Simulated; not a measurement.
## Property card for ZnF₂

Method: DFT PBE, scalar-relativistic, plane waves, PAW.

Cutoff 420 eV; k points 4×8×6 on the computed 12-atom cell (Γ-centred); Gaussian smearing, width 0.02 eV; no spin polarisation.

The structure is relaxed at this level of theory with its symmetry kept, and needn't be the ground state of this composition.

Space group Pnma (No. 62). a = 10.100 Å, b = 3.172 Å, c = 4.963 Å, α = 90.00°, β = 90.00°, γ = 90.00°
```tsv
atom	site	symmetry	x	y	z
Zn	4c	.m.	0.6357	0.2500	0.0465
F	4c	.m.	0.7718	0.2500	0.3507
F	4c	.m.	0.4687	0.2500	0.7928
```

- Space group: Pnma (No. 62)
- Volume per atom: 13.25 Å³
- Formation energy from the elements' standard states (uncorrected): -2.265 eV/atom
- Kohn–Sham band gap: 3.80 eV, indirect from (0.000, -0.062, 0.000) to Γ
- Orbital (Löwdin) character of the top 1 eV of the valence band: F 2p 69 %, Zn 3d 30 %
- Orbital (Löwdin) character of the lowest 1 eV of the conduction band: Zn 4s 74 %, F 2s 14 %, F 2p 10 %
- Electron masses at the edge by direction of the standard setting (m_e; one valley, along these axes only; no spin-orbit coupling): x: 0.49; y: 0.45; z: 0.54
- Hole masses at the edge by direction of the standard setting (m_e; one valley, along these axes only; no spin-orbit coupling): x: 4.0; y: 3.6; z: 4.2

The cell was found from a structure generator's guess, not taken from experiment. Kohn–Sham gaps at this level usually fall short of measured ones. Löwdin shares on free-atom orbitals overweight diffuse shells in the empty bands.

Wall times with 12 atoms in the input, where recorded: PBE cell relaxation, 7.5 s; PBE single point, 16 s. They ran on 4 threads of AMD EPYC 9R45 (Zen 5). Launch command: `dft run input.yaml --threads 4 --pin off --max-ram 8192MiB --backend cpu --events-out ev --progress --plain --runs-dir out`. Each time covers all that its run computed. The hosts were shared with other jobs. The program was a development build.
